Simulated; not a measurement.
All numbers below come from DFT PBE, scalar-relativistic, plane waves, PAW. Settings: cutoff 420 eV, Γ-centred meshes spaced at most about 0.3 Å⁻¹, and about 0.25 Å⁻¹ or finer for metals (2π included), Gaussian smearing. No spin polarisation in the final relaxations.

Temperature and zero-point effects are left out. All come from trial cells, and lower structures may exist.

Task: These unrelaxed guesses for P2O5 are each relaxed within their symmetry. Order them by the energy at which they end, lowest first.
A.

```
CELL_PARAMETERS angstrom
5.65894 0.00000 0.00000
-2.82947 4.90078 0.00000
0.00000 0.00000 3.26986
ATOMIC_POSITIONS crystal
P 0.33333 0.66667 0.50000
P 0.66667 0.33333 0.50000
O 0.33333 0.66667 0.00000
O 0.00000 0.50000 0.50000
O 0.50000 0.50000 0.50000
O 0.50000 0.00000 0.50000
O 0.66667 0.33333 0.00000
```

B.

```
CELL_PARAMETERS angstrom
-2.26725 2.26725 3.90587
2.26725 -2.26725 3.90587
2.26725 2.26725 -3.90587
ATOMIC_POSITIONS crystal
P 0.29191 0.29191 0.00000
P 0.70809 0.70809 0.00000
O 0.00000 0.00000 0.50000
O 0.50000 0.00000 0.00000
O 0.00000 0.50000 0.00000
O 0.50000 0.50000 0.50000
O 0.50000 0.50000 0.00000
```

Result: A (ends in P6/mmm, 0 meV/atom), B (ends in I4/mmm, 51 meV/atom).

Cells relaxed within their symmetry can be saddle points. The part of the Crystallography Open Database at hand lists P2O5 in space groups No. 43, 62, 161; no cell shown has one of them. Some structure types and database cells were kept out of the candidates from the start, so a known form may be missing.

Run times: of two of the runs behind this (PBE cell relaxation; inputs of 7 atoms), the shorter took 17 s of wall time and the longer 54 s, on one thread of Arm Neoverse V1 or Arm Neoverse V2. Launch command: `dft run input.yaml --threads 1 --pin off --max-ram 2560MiB --backend cpu --events-out ev --progress --plain --runs-dir out`. The hosts were shared with other jobs. The program was a development build.
